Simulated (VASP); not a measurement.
Wanted: the native input for a VASP 6.6.1 run.

```
Task                   : relaxation of the atoms
Functional             : r2SCAN
Potentials or basis    : VASP PAW PBE potentials, release 64 (N)
Cutoff                 : 520 eV
k mesh                 : 1 × 1 × 1
Occupations            : gaussian, width 0.05 eV
Spin                   : no spin polarisation
Further INCAR settings : ALGO = Normal; EDIFF = 1e-07; IBRION = 2; EDIFFG = -0.01; NSW = 40
```

The structure of N2 lies in POSCAR:

```
N
1.0
   10.0000000000      0.0000000000      0.0000000000
    0.0000000000     10.5000000000      0.0000000000
    0.0000000000      0.0000000000     11.0000000000
N
2
Direct
    0.5000000000      0.5000000000      0.5513627273
    0.5000000000      0.5000000000      0.4486372727
```

These files were run (other wordings do the same):

INCAR

```
SYSTEM = N
  PREC = Accurate
  ENCUT = 520
  EDIFF = 1E-7
  ISMEAR = 0
  SIGMA = 0.05
  LREAL = .FALSE.
  LASPH = .TRUE.
  NELM = 80
  ALGO = Normal
  ISIF = 2
  LWAVE = .FALSE.
  LCHARG = .FALSE.
  METAGGA = R2SCAN
  LMIXTAU = .TRUE.
  IBRION = 2
  NSW = 40
  EDIFFG = -0.01
```

KPOINTS

```
Automatic mesh
0
G
  1 1 1
  0 0 0
```

Potentials or basis: VASP PAW PBE potentials, release 64 (N).

The run is started by

```console
$ cat potpaw_PBE.64/N/POTCAR > POTCAR
$ mpirun -np 1 vasp_std > vasp.out
```

Results of the run:

```
Energy gained by relaxing       : 20.4 meV/atom
Ionic steps                     : 6
Largest force after relaxing    : 0.004 eV/Å
Gap between the frontier levels : 8.91 eV
```

Caveat: the standard files for N, O and F lose accuracy on very short bonds; the PAW data sets were made with another functional, which shifts forces and pressure a little.

Wall time 36 min on 1 thread of Intel(R) Xeon(R) Platinum 8375C CPU @ 2.90GHz (Ice Lake), on a shared host, peak memory 1.3 GiB.
